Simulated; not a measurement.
Method: DFT PBE, scalar-relativistic, plane waves, PAW. Several structures of SbP₃ were relaxed, and the powder pattern of one of them was computed from 10° to 70° in 2θ (λ = 1.5406 Å; lines under 1 % are left out).

Cu Kα1 powder pattern (kinematic, no thermal factors).
```csv
2θ (°),relative intensity
21.33,55
30.35,47
37.39,100
43.45,48
48.89,26
53.91,19
63.13,31
67.45,12
```

Question: Which structure gives it?
A.

```
Sb P
1.0
     5.29920    0.00000    0.00000
    -2.64960    4.58924    0.00000
     0.00000    0.00000    4.50945
Sb P
1 3
Cartesian
  0.0000 0.0000 0.0000
  3.7440 0.8979 2.2547
  2.6496 2.7935 2.2547
  1.5552 0.8979 2.2547
```

B.

```
Sb P
1.0
     0.00000    3.28876    3.28876
     3.28876    0.00000    3.28876
     3.28876    3.28876    0.00000
Sb P
1 3
Cartesian
  0.0000 0.0000 0.0000
  3.2888 3.2888 3.2888
  1.6444 1.6444 1.6444
  4.9331 4.9331 4.9331
```

C.

```
Sb P
1.0
     4.16215    0.00000    0.00000
     0.00000    4.16215    0.00000
     0.00000    0.00000    4.16215
Sb P
1 3
Direct
  0.00000 0.00000 0.00000
  0.00000 0.50000 0.50000
  0.50000 0.00000 0.50000
  0.50000 0.50000 0.00000
```

D.

```
Sb P
1.0
     5.97223    0.00000    0.00000
    -2.98612    5.17211    0.00000
     0.00000    0.00000    5.67189
Sb P
1 3
Direct
  0.00000 0.00000 0.23277
  0.00000 0.78551 0.61919
  0.78551 0.00000 0.61919
  0.21449 0.21449 0.61919
```

Answer: C. Its strongest line, at 2θ = 37.39°, has d = λ/(2 sin θ) = 2.403 Å and is the (1 1 1) reflection of the conventional Pm-3m cell with a = 4.162 Å. The others have their strongest lines at 19.3° (A); 38.7° (B); 17.1° (D).

The cells needn't be stable.
